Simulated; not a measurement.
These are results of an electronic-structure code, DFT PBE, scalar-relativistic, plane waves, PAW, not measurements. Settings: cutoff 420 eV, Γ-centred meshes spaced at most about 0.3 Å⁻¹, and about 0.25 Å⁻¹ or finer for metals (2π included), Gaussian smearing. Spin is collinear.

All energies are static (0 K, no zero-point motion).

Two relaxed structures of CrC3:

1. (parallel moments up to 1.4 μB)

```xyz
4
Lattice="3.1153 0.0000 0.0000 0.0000 3.1153 0.0000 0.0000 0.0000 3.1153" Properties=species:S:1:pos:R:3 pbc="T T T"
Cr    0.0000    0.0000    0.0000
C     0.0000    1.5576    1.5576
C     1.5576    0.0000    1.5576
C     1.5576    1.5576    0.0000
```

2. (parallel moments up to 1.4 μB)

```xyz
4
Lattice="0.0000 2.5182 2.5182 2.5182 0.0000 2.5182 2.5182 2.5182 0.0000" Properties=species:S:1:pos:R:3 pbc="T T T"
Cr    0.0000    0.0000    0.0000
C     2.5182    2.5182    2.5182
C     1.2591    1.2591    1.2591
C     3.7774    3.7774    3.7774
```

Question: Which form is favoured at zero pressure, and by what margin per atom?

Answer: Cell 1 is lower, by 221 meV/atom. Cell 1 has the Cu3Au (L1_2) type, space group Pm-3m (No. 221), 7.6 Å³/atom and no gap on its mesh; cell 2 has the BiF3 (D0_3) type, space group Fm-3m (No. 225), 8.0 Å³/atom and no gap. Counting C atoms around Cr (those within 1.25 times the shortest such distance or 1.15 times the sum of covalent radii; a plus sign parts nearer from farther groups), cell 1 has Cr 12 and cell 2 has Cr 8+6. The denser one is the lower, and pressure would at first widen the difference. Even the lower one lies +2.56 eV/atom against the reference forms of the elements (uncorrected), so neither is stable at this level. Both come from invented guesses.

Another magnetic order may lie lower. Cells relaxed within their symmetry can be saddle points.
